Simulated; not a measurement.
## Relaxing CuO in the wurtzite type

First guess:

```yaml
crystal:
  lattice:
    - [3.15886, 0.00000, 0.00000]
    - [-1.57943, 2.73565, 0.00000]
    - [0.00000, 0.00000, 5.14893]
  atoms:
    - { symbol: Cu, position: [0.33333, 0.66667, 0.00000] }
    - { symbol: Cu, position: [0.66667, 0.33333, 0.50000] }
    - { symbol: O, position: [0.33333, 0.66667, 0.37600] }
    - { symbol: O, position: [0.66667, 0.33333, 0.87600] }
```

Theory: DFT, PBE, PAW with the program's default frozen-core files, scalar-relativistic.

Cell and atoms relax within the symmetry of the start on a 13×13×7 k mesh with 0.05 eV Fermi–Dirac smearing.

The start is built from a prototype, known or not as a phase of this compound; the cutoff is 420 eV.

Problem. What is the pressure of the first guess?

Solution. 6.69 GPa.

Problem. What does it relax to?

Solution. a = 3.148 Å, b = 3.148 Å, c = 5.386 Å, α = 90.00°, β = 90.00°, γ = 120.00° (conventional cell), 11.56 Å³ per atom:
```xyz
4
Lattice="3.1479 0.0000 0.0000 -1.5740 2.7262 0.0000 0.0000 0.0000 5.3860" Properties=species:S:1:pos:R:3 pbc="T T T"
Cu    0.0000    1.8175    0.0475
Cu    1.5740    0.9087    2.7405
O     0.0000    1.8175    1.9776
O     1.5740    0.9087    4.6706
```

Problem. How much energy does the relaxation release?

Solution. 16 meV/atom.

The run behind this (4 atoms in its input) needed 75 s of wall time on one thread of AMD EPYC 7R43 (Zen 3), with a peak memory of 0.43 GiB. Launch command: `dft run input.yaml --threads 1 --pin off --max-ram 4096MiB --backend cpu --events-out ev --progress --plain --runs-dir out`. The host was shared, so the time is rough. The program was a development build.
